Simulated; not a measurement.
A single layer of WO2 after relaxation (a trial structure of the 1H type):

```
CELL_PARAMETERS angstrom
2.82549 0.00000 0.00000
-1.41275 2.44695 0.00000
0.00000 0.00000 32.00000
ATOMIC_POSITIONS crystal
W 0.00000 0.00000 0.50000
O 0.33333 0.66667 0.53866
O 0.33333 0.66667 0.46134
```

Theory: DFT PBE+D3(BJ), scalar-relativistic, plane waves, PAW. Plane waves to 420 eV, a k mesh through Γ of 12×12×1 on the computed 3-atom cell and Gaussian smearing (0.02 eV); no spin polarisation. No periodic images along c.

```yaml
Band_gap_on_the_sampled_k_points: 1.44 eV
Least_direct_gap: 1.93 eV
Ionisation_potential_from_the_Kohn-Sham_band_edge: 6.35 eV
Electron_affinity_from_the_Kohn-Sham_band_edge: 4.90 eV
Bader_charges_e: W1 2.03, O2 -1.02, O3 -1.02
```

Spin–orbit coupling is left out, which can shift energies with elements as heavy as these.

The PBE+D3(BJ) single point behind this (3 atoms in its input) took 41 s (wall time) on one thread (processor not recorded). The program was a development build.
